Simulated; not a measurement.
# ThSi2 (AlB2 type): zero-pressure volume and bulk modulus with BLYP, part 2 of 2

Aim: take the cell of ThSi2 (AlB2 type) to zero pressure with BLYP, then fit an equation of state.

DFT BLYP, scalar-relativistic, plane waves, PAW. Earlier steps stand in the parts before.

### Step 6. Volume × 1.02 of the new zero

The input, input.yaml:

```yaml
crystal:
  lattice:
    - [4.2296351052, 0.0, 0.0]
    - [-2.1148175526, 3.6629714499, 0.0]
    - [0.0, 0.0, 4.2734091743]
  atoms:
    - { symbol: Th, position: [0.0, 0.0, 0.0] }
    - { symbol: Si, position: [0.3333333333, 0.6666666667, 0.5] }
    - { symbol: Si, position: [0.6666666667, 0.3333333333, 0.5] }
basis:
  ecutwfc: 420
  ecutrho_ratio: 4
kpoints:
  mp_grid: { grid: [8, 8, 6] }
hamiltonian:
  xc: blyp
scf:
  occupations: { method: gaussian, width: 0.05 }
output:
  forces: true
  stress: true
  eigenvalues: true
relax:
  f_tol: 0.01
  max_steps: 40
  cell: { stress_tol: 0.1, fix: [volume] }
```

On the command line:

```bash
> dft run input.yaml --threads 4 --pin off --max-ram 6144MiB --backend cpu --events-out ev --progress --plain --runs-dir out
```

The log of the run:

```text
Warning: RAYON_NUM_THREADS=4 ignored (pool sized by the plan → 4); use --threads N
Engine: dft, aarch64-unknown-linux-gnu
Pseudopotentials: kind: paw
Pseudopotential: Th, paw, valence charge 12, recommended cutoff 420 eV (normal), Th.paw
Pseudopotential: Si, paw, valence charge 4, recommended cutoff 420 eV (normal), Si.paw
Functional definition: BLYP
  parameter beta = 0.0042
  parameter a = 0.04918
  parameter b = 0.132
  parameter c = 0.2533
  parameter d = 0.349
  exchange = b88_x(beta = beta)
  correlation = lyp_c(a = a, b = b, c = c, d = d)
Crystal: 3 atoms, lattice volume = 66.208 Å³
Basis set: ecut = 420 eV, 1269 PW (Γ), exchange–correlation on 60×60×60 points (8 copies of the dense FFT grid, shifted against one another)
Bands: 14, of which v1, the nominal top of the filled ones, is band 10 counted from 1 (9 counted from 0)
Symmetry: 24 space group operations
Space group: P6/mmm (ITA 191), of the structure as read, at distance tolerance 4.0e-5 Å
k-points: 40 of 384
Non-local potential: Th, projectors of the file, l = 0: 3, l = 1: 2, l = 2: 2, l = 3: 3
Non-local potential: Si, projectors of the file, l = 0: 2, l = 1: 2, l = 2: 2
PAW form: soft (Blöchl's): semilocal exchange-correlation on the pseudo side does not see the compensation charge
PAW frozen core: Th, regenerated for the run's functional, and the local potential with it (the file was generated under x = pbe(κ = 0.804, μ = 0.2195149727645171), c = pbe(β = 0.06672455060314922))
PAW frozen core: Si, regenerated for the run's functional, and the local potential with it (the file was generated under x = pbe(κ = 0.804, μ = 0.2195149727645171), c = pbe(β = 0.06672455060314922))
PAW one-centre angular grid: Th, 590 points (default); XC on 64 Gauss nodes
PAW one-centre angular grid: Si, 110 points (default); XC on 64 Gauss nodes
Initial density: superposition of atomic densities (neutral atoms: chi_scale 0, normalization atom), corrected by the library's trained network
Initial wavefunctions: pseudopotential atomic-orbital guess
Functional: x = b88, c = lyp
SCF iter   1: F=—  HF=-14545.496185 eV  |F-HF|=—  |Δ(HF+E_count)|=         —  Δρ=8.40e-3  dr2=9.96e-2  ethr=1.77e-3  ⟨swp⟩=5.2  Hψ=3165  notcnv=0
preconditioner: auto → none  [metal: Δε(μ)=0.047 eV  Ē_g=10.127 eV  σ=0.050 eV  W_gap=0.47  n_scr=8 (ndim 8)  ℏωp=19.4 eV  f_vac=0.000  D(μ)=2.29/eV (n_scr^D=20)  sad-step TF]
SCF iter   2: F=—  HF=-14545.476770 eV  |F-HF|=—  |Δ(HF+E_count)|=   1.94e-2  Δρ=4.70e-3  dr2=2.90e-2  ethr=4.98e-4  ⟨swp⟩=1.6  Hψ=917  notcnv=0
SCF iter   3: F=—  HF=-14545.471005 eV  |F-HF|=—  |Δ(HF+E_count)|=   5.77e-3  Δρ=1.96e-3  dr2=5.93e-3  ethr=1.45e-4  ⟨swp⟩=2.2  Hψ=1033  notcnv=0  defer=1
SCF iter   4: F=—  HF=-14545.469561 eV  |F-HF|=—  |Δ(HF+E_count)|=   1.44e-3  Δρ=3.64e-4  dr2=9.67e-5  ethr=2.96e-5  ⟨swp⟩=3.0  Hψ=1093  notcnv=0
SCF iter   5: F=—  HF=-14545.469563 eV  |F-HF|=—  |Δ(HF+E_count)|=   2.12e-6  Δρ=1.39e-4  dr2=4.20e-5  ethr=4.83e-7  ⟨swp⟩=2.2  Hψ=886  notcnv=0  defer=4
SCF iter   6: F=—  HF=-14545.469554 eV  |F-HF|=—  |Δ(HF+E_count)|=   8.87e-6  Δρ=3.28e-5  dr2=1.83e-6  ethr=2.10e-7  ⟨swp⟩=2.4  Hψ=760  notcnv=0  defer=4
SCF iter   7: F=-14545.469554 eV  HF=-14545.469554 eV  |F-HF|=1.93e-8  |Δ(HF+E_count)|=   2.03e-7  Δρ=4.96e-6  dr2=1.25e-8  ethr=5.00e-10  ⟨swp⟩=5.1  Hψ=2893  notcnv=0
the search or the solves at the SCF's close seem to have found levels that the self-consistency loop had missed (the run counts 1). By its estimate they hold under 1e-12 electrons; where the run keeps them, the occupations were computed again with them
SCF 1 converged in 7 iterations: F = -14545.469554 eV  dr2 = 1.25e-8
relax step   1: F+E_penalty+E_count = -14545.46955387 eV  Δ(F+E_penalty+E_count) = +0.000e0 eV  max|allowed force component| = 3.701e-17 eV/Å  Δτ_max = 0.0000 Å  P = -1.663 GPa  Ω = 66.208 Å³  fix = [volume]  reactions: volume -1.663 GPa  (7 SCF iters, dr2 threshold 1.00e-7 eV, accepted)
Initial density: handed on by an earlier stage of this run
Initial wavefunctions: those handed on with the density
iter 1 solved again at ethr=4.00e-8 eV; its pass at ethr=3.10e-3 eV (dr2=8.00e-6 eV) is discarded
SCF iter   1: F=—  HF=-14545.469599 eV  |F-HF|=—  |Δ(HF+E_count)|=         —  Δρ=9.19e-5  dr2=9.55e-6  ethr=4.00e-8  ⟨swp⟩=2.4  Hψ=4667  notcnv=0
preconditioner: auto → none  [insulator: Δε(μ)=0.091 eV  Ē_g=10.094 eV  σ=0.050 eV  W_gap=0.73  n_scr=8 (ndim 8)  ℏωp=19.4 eV  f_vac=0.000  D(μ)=1.85/eV (n_scr^D=8)  ε∞_Penn≈4.7]
SCF iter   2: F=—  HF=-14545.469600 eV  |F-HF|=—  |Δ(HF+E_count)|=   1.92e-6  Δρ=3.60e-5  dr2=1.05e-6  ethr=4.00e-8  ⟨swp⟩=2.1  Hψ=882  notcnv=0
SCF iter   3: F=—  HF=-14545.469600 eV  |F-HF|=—  |Δ(HF+E_count)|=   3.02e-8  Δρ=2.24e-5  dr2=6.26e-7  ethr=5.26e-9  ⟨swp⟩=2.0  Hψ=806  notcnv=0
SCF iter   4: F=—  HF=-14545.469600 eV  |F-HF|=—  |Δ(HF+E_count)|=   1.01e-7  Δρ=9.83e-6  dr2=4.51e-8  ethr=3.13e-9  ⟨swp⟩=2.2  Hψ=796  notcnv=0
SCF iter   5: F=-14545.469600 eV  HF=-14545.469600 eV  |F-HF|=1.12e-9  |Δ(HF+E_count)|=   1.34e-8  Δρ=2.00e-6  dr2=1.69e-9  ethr=1.88e-10  ⟨swp⟩=4.1  Hψ=1930  notcnv=0
SCF 2 converged in 5 iterations: F = -14545.469600 eV  dr2 = 1.69e-9
relax step   2: F+E_penalty+E_count = -14545.46960041 eV  Δ(F+E_penalty+E_count) = -4.653e-5 eV  max|allowed force component| = 2.220e-16 eV/Å  Δτ_max = 0.0000 Å  P = -1.649 GPa  Ω = 66.208 Å³  energy of the carried Pulay correction = +5.205e-7 eV  fix = [volume]  reactions: volume -1.649 GPa  (5 SCF iters, dr2 threshold 3.76e-8 eV, accepted)
Initial wavefunctions: pseudopotential atomic-orbital guess (no wavefunctions were taken with the density)
iter 1 solved again at ethr=7.98e-8 eV; its pass at ethr=3.10e-3 eV (dr2=1.60e-5 eV) is discarded
SCF iter   1: F=—  HF=-14545.469594 eV  |F-HF|=—  |Δ(HF+E_count)|=         —  Δρ=3.66e-6  dr2=1.95e-9  ethr=7.98e-8  ⟨swp⟩=3.3  Hψ=4990  notcnv=0
eigensolver tolerance schedule: the retry pair's looser diagonalisation over-reported the residual by 8205.92 of it (diagonalisation noise at 0.27 of the residual, at the tolerance the schedule requests for it); recorded, not acted on — ethr = c·dr2/N_el stays at c = 1.0e-1
preconditioner: auto → none  [insulator: Δε(μ)=0.091 eV  Ē_g=10.094 eV  σ=0.050 eV  W_gap=0.72  n_scr=8 (ndim 8)  ℏωp=19.4 eV  f_vac=0.000  D(μ)=1.85/eV (n_scr^D=8)  ε∞_Penn≈4.7]
SCF iter   2: F=—  HF=-14545.469599 eV  |F-HF|=—  |Δ(HF+E_count)|=   4.43e-6  Δρ=1.99e-6  dr2=1.03e-9  ethr=9.73e-12  ⟨swp⟩=3.2  Hψ=1282  notcnv=0
SCF iter   3: F=—  HF=-14545.469599 eV  |F-HF|=—  |Δ(HF+E_count)|=   2.38e-8  Δρ=9.77e-7  dr2=8.97e-10  ethr=5.13e-12  ⟨swp⟩=2.0  Hψ=816  notcnv=0
SCF iter   4: F=-14545.469599 eV  HF=-14545.469599 eV  |F-HF|=1.27e-11  |Δ(HF+E_count)|=   3.64e-9  Δρ=1.36e-7  dr2=2.07e-11  ethr=1.00e-12  ⟨swp⟩=3.7  Hψ=2472  notcnv=0
SCF 3 converged in 4 iterations: F = -14545.469599 eV  dr2 = 2.07e-11
relax step   3: F+E_penalty+E_count = -14545.46959867 eV  Δ(F+E_penalty+E_count) = +1.738e-6 eV  max|allowed force component| = 1.480e-16 eV/Å  Δτ_max = 0.0000 Å  P = -1.649 GPa  Ω = 66.208 Å³  fix = [volume]  reactions: volume -1.649 GPa  stress off target by 4.79e-3 GPa on what of the cell is left free  SCF on the basis re-selected at this cell (its energy is not comparable with the rows above)  (4 SCF iters)
basis re-selected at this cell: Δ(F+E_penalty+E_count) = +1.738e-6 eV, ΔP = +0.000 GPa vs the last step (what re-selecting the basis moved, of the pressure what is left beyond the Pulay correction that the steps carried, after the strain that the cell walked since its last selection, with what the two solves' SCF thresholds leave and, on support functions, any second-order correction that the steps lacked; it is no measure of the basis error at this ecutwfc). This SCF's stress stands 4.79e-3 GPa from its target on what of the cell is left free (relax.cell.stress_tol is 1.00e-1 GPa) and its largest allowed force component is 1.48e-16 eV/Å (relax.f_tol is 1.00e-2 eV/Å): within both
SCF converged after 4 iterations
Free energy (F): -14545.469599 eV
Harris-Foulkes:  -14545.469599 eV  (|F-HF|=1.27e-11)
Internal energy: -14545.467289 eV  (E = F + TS)
E sigma→0 (E₀):  -14545.468444 eV
Entropy (-TS):   -0.002310 eV (-0.770 meV/atom)
Fermi energy:    12.546101 eV
--- Per-component energies (eV) ---
  E_band       = 13.591060
  E_kinetic    = 306.137625
  E_local      = -398.183730  (includes V_loc(G=0)·N_el)
  E_nonlocal   = 213.858649
  E_hartree    = 103.679377
  E_xc         = -492.111331
  E_vxc        = -262.189495  (∫ρ·V_xc dr)
  E_paw        = -13120.764085  (= ΣΔE_a)
  E_vpaw       = -53.390764  (= ΣTr[D̂ρ^β])
  E_aug_tail   = 0.000011  (compensation charges beyond the density's cutoff)
  E_ewald      = -1158.222269
  E_core_change = 0.138465  (= ΣΔE_core)
  E_smearing   = -0.002310  (= −TS)
  E_closure    = 0.000000  (closes the sum)
  Σ components = -14545.469599   (vs F -14545.469599, Δ=0.00e0)
--- Forces (eV/Å), atoms counted from 1 ---
  atom   1  Th    -0.00000000     0.00000000     0.00000000
  atom   2  Si     0.00000000    -0.00000000     0.00000000
  atom   3  Si     0.00000000     0.00000000    -0.00000000
  max |Σ_I F_I| component: 3.94e-31 eV/Å
--- Stress (GPa, compression-positive) ---
       -1.646671       0.000000       0.000000
       -0.000000      -1.646671      -0.000000
        0.000000      -0.000000      -1.653859
  P = ⅓ Tr σ = -1.6491 GPa (-16.491 kbar)
--- Band table (eV; the first three rows and the last of 40) ---
  k-point 0: bands = ["-27.3250", "-5.1735", "-5.0556", "-5.0556", "1.2321", "9.3510", "9.3510", "10.3232", "10.5467", "10.8839", "12.9317", "12.9317", "14.1030", "14.1030"]
  k-point 1: bands = ["-27.3229", "-5.3007", "-5.0463", "-5.0463", "1.5452", "9.2152", "9.4657", "9.4657", "10.4931", "11.9495", "12.4540", "12.4540", "13.8733", "13.8733"]
  k-point 2: bands = ["-27.3186", "-5.5343", "-5.0276", "-5.0276", "2.2352", "7.7894", "9.7386", "9.7386", "10.9586", "11.7505", "11.7505", "13.1646", "13.2924", "13.2924"]
  k-point 39: bands = ["-27.2977", "-5.4076", "-5.3903", "-5.2680", "3.4981", "4.3413", "8.7091", "10.1103", "10.4880", "13.2291", "13.5448", "13.9837", "14.3250", "14.5047"]
--- Relaxed structure (2 steps of the walk, 2 accepted, 1 SCFs on fresh bases) ---
  F+E_penalty+E_count = -14545.46959867 eV   max|allowed force component| = 1.480e-16 eV/Å   (the final SCF, on the basis selected at the relaxed cell)
  cell:  # Å, volume = 66.2081 Å³
    - [4.232119956721411, -2.013599445988996e-34, 4.5951998037818627e-20]
    - [-2.1160599783607057, 3.665123394383841, -2.297599901890978e-20]
    - [4.6427572380710273e-20, -5.4251704976990715e-34, 4.268392459325037]
  atoms:
    - { symbol: Th, position: [5.31037918259905e-36, 5.020502157298014e-37, 9.055679078826712e-72] }
    - { symbol: Si, position: [0.3333333333333333, 0.6666666666666666, 0.5] }
    - { symbol: Si, position: [0.6666666666666666, 0.3333333333333333, 0.5] }
```

Wall time 2.8 s (4 threads of Arm Neoverse V1, shared host); peak memory 0.4 GiB.

How the relaxation went:

```csv
step,energy from step 1 (meV/atom),largest force component (eV/Å),pressure (GPa),volume (Å³/atom)
1,0.0,0.000,-1.66,22.069
2,0.0,0.000,-1.65,22.069
3,0.0,0.000,-1.65,22.069
```

Step 1 is the start. Step 3 repeats the geometry before it on a plane-wave basis chosen anew for the final cell, which leaves the energy as it was. The run keeps the 24 symmetry operations that it found, so it can't reach a distortion that breaks them.

Result: volume 22.069 Å³/atom, pressure -1.65 GPa, metallic.

### Step 7. Volume × 0.96 of the new zero

input.yaml: that of step 6 with these lines changed.

```diff
@@ -2,5 +2,5 @@
   lattice:
-    - [4.2296351052, 0.0, 0.0]
-    - [-2.1148175526, 3.6629714499, 0.0]
-    - [0.0, 0.0, 4.2734091743]
+    - [4.1450196057, 0.0, 0.0]
+    - [-2.0725098029, 3.5896922777, 0.0]
+    - [0.0, 0.0, 4.1879179574]
   atoms:
```

On the command line:

```bash
> dft run input.yaml --threads 4 --pin off --max-ram 6144MiB --backend cpu --events-out ev --progress --plain --runs-dir out
```

The log of the run (excerpt; [...] marks lines left out):

```text
Warning: RAYON_NUM_THREADS=4 ignored (pool sized by the plan → 4); use --threads N
[...]
[... 4 set-up lines as earlier in the session ...]
[...]
Crystal: 3 atoms, lattice volume = 62.313 Å³
Basis set: ecut = 420 eV, 1189 PW (Γ), exchange–correlation on 60×60×60 points (8 copies of the dense FFT grid, shifted against one another)
Bands: 14, of which v1, the nominal top of the filled ones, is band 10 counted from 1 (9 counted from 0)
[... 2 set-up lines as earlier in the session ...]
k-points: 40 of 384
[...]
SCF iter   1: F=—  HF=-14545.466637 eV  |F-HF|=—  |Δ(HF+E_count)|=         —  Δρ=8.05e-3  dr2=7.88e-2  ethr=1.77e-3  ⟨swp⟩=5.2  Hψ=3204  notcnv=0
[...]
--- Stress (GPa, compression-positive) ---
        4.032197       0.000000       0.000000
        0.000000       4.032197       0.000000
        0.000000       0.000000       4.035146
  P = ⅓ Tr σ = 4.0332 GPa (40.332 kbar)
--- Band table (eV; the first three rows and the last of 40) ---
  k-point 0: bands = ["-26.2302", "-4.1513", "-3.9729", "-3.9729", "1.7627", "10.0542", "10.0542", "11.3794", "11.3797", "11.5857", "13.8045", "13.8045", "15.0857", "15.0857"]
[...]
--- Relaxed structure (2 steps of the walk, 2 accepted, 1 SCFs on fresh bases) ---
  F+E_penalty+E_count = -14545.44478607 eV   max|allowed force component| = 3.824e-16 eV/Å   (the final SCF, on the basis selected at the relaxed cell)
  cell:  # Å, volume = 62.3135 Å³
    - [4.142407660583999, 2.8849340291031375e-11, 0.0]
    - [-2.0712038303169837, 3.587430266882585, 0.0]
    - [0.0, 0.0, 4.193200904568011]
  atoms:
    - { symbol: Th, position: [3.417045696112123e-35, 4.7690375550328737e-35, 0.0] }
    - { symbol: Si, position: [0.3333333333333334, 0.6666666666666667, 0.5] }
    - { symbol: Si, position: [0.6666666666666667, 0.33333333333333337, 0.5] }
```

Run time: 2.6 s. Hardware: 4 threads of Arm Neoverse V1, shared host; peak memory 0.4 GiB.

The steps of the relaxation:

```csv
step,energy from step 1 (meV/atom),largest force component (eV/Å),pressure (GPa),volume (Å³/atom)
1,0.0,0.000,4.04,20.771
2,0.0,0.000,4.03,20.771
3,0.0,0.000,4.03,20.771
```

Step 1 is the start. Step 3 repeats the geometry before it on a plane-wave basis chosen anew for the final cell, which leaves the energy as it was.

Read off: volume 20.771 Å³/atom, pressure 4.03 GPa, metallic.

### Step 8. Volume × 1.04 of the new zero

input.yaml: that of step 7 with these lines changed.

```diff
@@ -2,5 +2,5 @@
   lattice:
-    - [4.1450196057, 0.0, 0.0]
-    - [-2.0725098029, 3.5896922777, 0.0]
-    - [0.0, 0.0, 4.1879179574]
+    - [4.2596020252, 0.0, 0.0]
+    - [-2.1298010126, 3.6889235638, 0.0]
+    - [0.0, 0.0, 4.2961100701]
   atoms:
```

On the command line:

```bash
> dft run input.yaml --threads 4 --pin off --max-ram 6144MiB --backend cpu --events-out ev --progress --plain --runs-dir out
```

The log of the run (excerpt; [...] marks lines left out):

```text
Warning: RAYON_NUM_THREADS=4 ignored (pool sized by the plan → 4); use --threads N
[...]
[... 4 set-up lines as earlier in the session ...]
[...]
Crystal: 3 atoms, lattice volume = 67.506 Å³
Basis set: ecut = 420 eV, 1317 PW (Γ), exchange–correlation on 60×60×60 points (8 copies of the dense FFT grid, shifted against one another)
Bands: 14, of which v1, the nominal top of the filled ones, is band 10 counted from 1 (9 counted from 0)
[... 1 set-up line as earlier in the session ...]
Space group: P6/mmm (ITA 191), of the structure as read, at distance tolerance 4.1e-5 Å
k-points: 40 of 384
[...]
SCF iter   1: F=—  HF=-14545.479214 eV  |F-HF|=—  |Δ(HF+E_count)|=         —  Δρ=8.61e-3  dr2=1.10e-1  ethr=1.77e-3  ⟨swp⟩=5.3  Hψ=3161  notcnv=0
[...]
--- Stress (GPa, compression-positive) ---
       -3.019309       0.000000      -0.000000
        0.000000      -3.019309       0.000000
       -0.000000       0.000000      -3.096485
  P = ⅓ Tr σ = -3.0450 GPa (-30.450 kbar)
--- Band table (eV; the first three rows and the last of 40) ---
  k-point 0: bands = ["-27.6730", "-5.4976", "-5.3990", "-5.3990", "1.0775", "9.1301", "9.1301", "9.9766", "10.3042", "10.6697", "12.6547", "12.6547", "13.7900", "13.7900"]
[...]
--- Relaxed structure (2 steps of the walk, 2 accepted, 1 SCFs on fresh bases) ---
  F+E_penalty+E_count = -14545.45040627 eV   max|allowed force component| = 8.635e-17 eV/Å   (the final SCF, on the basis selected at the relaxed cell)
  cell:  # Å, volume = 67.5063 Å³
    - [4.264414493303148, 0.0, 0.0]
    - [-2.132207246651574, 3.693091283467071, 0.0]
    - [0.0, 0.0, 4.286419067123876]
  atoms:
    - { symbol: Th, position: [6.722393696763581e-35, -4.640751424441667e-35, 0.0] }
    - { symbol: Si, position: [0.33333333333333337, 0.6666666666666667, 0.5] }
    - { symbol: Si, position: [0.6666666666666666, 0.33333333333333337, 0.5] }
```

Run time: 2.8 s. Hardware: 4 threads of Arm Neoverse V1, shared host; peak memory 0.4 GiB.

Step by step:

```csv
step,energy from step 1 (meV/atom),largest force component (eV/Å),pressure (GPa),volume (Å³/atom)
1,0.0,0.000,-3.10,22.502
2,-0.1,0.000,-3.04,22.502
3,-0.1,0.000,-3.05,22.502
```

Step 1 is the start. Step 3 repeats the geometry before it on a plane-wave basis chosen anew for the final cell, which leaves the energy as it was.

Result: volume 22.502 Å³/atom, pressure -3.05 GPa, metallic.

### Step 9. Energy and pressure against volume

Energies have the smearing extrapolated to zero and count from the lowest point.

```csv
volume (Å³/atom),energy (meV/atom),pressure (GPa)
20.771,10.45,4.03
21.204,2.54,1.91
21.637,0.00,0.02
22.069,2.30,-1.65
22.502,8.88,-3.05
```

volume (Å³/atom), energy (meV/atom) and a bar:
```
    20.77       10.5 ##############################
    21.20        2.5 #######
    21.64        0.0 
    22.07        2.3 #######
    22.50        8.9 #########################
```

### Step 10. Summary of results

What follows sums up all 2 parts.

```
       quantity           value
             V0  21.639 Å³/atom
             B0          89 GPa
gap on the mesh    none (metal)
    time in all            17 s
```

**Reading.** BLYP puts the minimum at 21.64 Å³/atom, +6.2 % from the cell given, which stood at 0.4 GPa under PBE, with a bulk modulus of 89 GPa. The PAW datasets were made for PBE. Spin–orbit coupling is left out, though the cell holds Th; in elements this heavy it can shift levels and gaps by tenths of an eV.
